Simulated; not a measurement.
## Formation energy of NiAs-type ThSb

The computed numbers are results of PBEsol, scalar-relativistic (no spin polarisation) in a plane-wave PAW code at 420 eV, Γ-centred 8×8×4 mesh, 0.05 eV Gaussian smearing. The datasets are the program's generated set soft_2.

The start was a prototype's sites filled with these elements. The Crystallography Open Database lists the compound in space group Fm-3m (rock salt), so this is a trial structure.

Symmetry: P6_3/mmc, No. 194, hexagonal system. The conventional cell has a = 4.371 Å, b = 4.371 Å, c = 7.763 Å, α = 90.00°, β = 90.00°, γ = 120.00°. Around Th (site symmetry -3m) lie 6 Sb at 3.18 Å. Sb (site symmetry -6m2) is surrounded by 6 Th at 3.18 Å. (Neighbours are counted to 15 % beyond the shortest distance.)

The elements were computed in their standard states with the same datasets, cutoff and functional (metals past bismuth relaxed, though not below 94.5 % of their measured volumes, the rest of the way estimated from pressure and bulk modulus). Total energies depend on the potentials used, so only differences within one code and one set of settings carry meaning.

Energy of the relaxed cell (4 atoms, smearing extrapolated to zero): -38931.533 eV. Elements, in eV/atom: Th -13056.138, Sb -6408.086.

**Question.** What is the formation energy?

**Answer.** [-38931.533 − (2 × -13056.138 + 2 × -6408.086)] / 4 = -0.77 eV/atom, or -74 kJ per mole of atoms.

The value is for 0 K, without zero-point energy. A negative value shows stability against the elements alone, not against other compounds or structures.

A formal count (Th⁴⁺, Sb³⁻) leaves 1 electron a formula unit beyond the anions' closed shells. It goes into the bands above the anion p states, which fits the metal found.

For elements this heavy, spin–orbit coupling would shift levels and gaps; it isn't included here.

Wall-clock times with 4 atoms in the input, where recorded: PBEsol fixed-volume relaxation (4 runs), 11 to 15 s each; PBEsol single point, 21 s. They ran on 4 threads of Arm Neoverse N1. Launch command: `dft run input.yaml --threads 4 --pin off --max-ram 4096MiB --backend cpu --events-out ev --progress --plain --runs-dir out`. The times give a sense of scale, and aren't a controlled comparison. The hosts were shared, and the program was a development build.
